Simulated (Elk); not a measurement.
## A metal with nuclear charge 37.00 (Rb)

Elk 11.2.3 (with local patches), all-electron APW+lo, PBE, scalar-relativistic bands, R·Kmax = 7.5, lmax = 8, energies extrapolated to zero smearing, Fermi–Dirac smearing of 0.082 eV, spheres of 2.60 bohr, meshes bcc 10×10×10, fcc 9×9×9, hcp 9×9×5; all structures at 91.23 Å³/atom, hcp at c/a = 1.62. For eight real non-magnetic metals such differences agreed with a second LAPW code within 2 meV/atom on the same meshes, but the meshes themselves leave up to 10 meV/atom. N(EF) comes from the interpolated density of states. The volume was set, not relaxed.

Q: Which structure is lowest at this volume?

A: hcp, 1 meV/atom below fcc, too close to call on these meshes:

```tsv
structure	E − E(bcc, no spin) (meV/atom)	N(EF), interpolated DOS (states/eV/atom)
bcc	0.0	1.00
fcc	-3.4	1.01
hcp	-4.4	0.97
```

Cost: 3 timed runs behind this took 12 to 42 s of wall time each, on one thread of Arm Neoverse V2. Launch command: `OMP_NUM_THREADS=1 elk`. The hosts were shared with other jobs.
